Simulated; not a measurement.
Below is a relaxed structure of MgZn₂O₃. The cell was found from a proposed guess, not taken from experiment.

All numbers below come from DFT PBE, scalar-relativistic, plane waves, PAW. Cutoff 420 eV, Γ-centred mesh, Gaussian smearing, no spin polarisation.

```
Mg Zn O
1.0
    -1.52409    1.52409    6.45000
     1.52409   -1.52409    6.45000
     1.52409    1.52409   -6.45000
Mg Zn O
1 2 3
Direct
  0.00000 0.00000 0.00000
  0.33267 0.33267 0.00000
  0.66733 0.66733 0.00000
  0.50000 0.50000 0.00000
  0.83461 0.83461 0.00000
  0.16539 0.16539 0.00000
```

Formation energies are uncorrected and refer to the elements' standard structures at the same level (O₂ as a molecule).

(1) Find its symmetry and describe it.

(2) What is its formation energy per atom?

(3) Is it a metal?

Answers

(1) I4/mmm (No. 139), with Mg and Zn ordered on rock salt sites. Conventional cell: a = 3.048 Å, c = 12.900 Å. Mg has 6 O at 2.13–2.16 Å; around Zn lie 6 O at 2.16 Å; around O on a site of symmetry 4/mmm lie 4 Mg at 2.16 Å and 2 Zn at 2.16 Å; O on a site of symmetry 4mm has 1 Mg at 2.13 Å and 5 Zn at 2.16 Å.

(2) −1.746 eV/atom.

(3) No, the gap on the 12×12×12 mesh is 1.44 eV.

The last run used a 12×12×12 mesh for its 6-atom cell and Gaussian smearing of 0.02 eV. Kohn–Sham gaps at this level usually fall short of measured ones. A structure relaxed within its symmetry needn't be a true minimum. Another cell of the same search, in Cmc2_1, lies 83 meV/atom lower, so this cell isn't the stable form at this level.

Run times: 3 of the runs behind this (PBE cell relaxation; inputs of 6 to 12 atoms) took 13 s to 4.8 min of wall time each, on one thread of Intel Xeon Platinum 8259CL (Skylake/Cascade Lake). Launch command: `dft run input.yaml --threads 1 --pin off --max-ram 2560MiB --backend cpu --events-out ev --progress --plain --runs-dir out`. The hosts were shared, and the program was a development build.
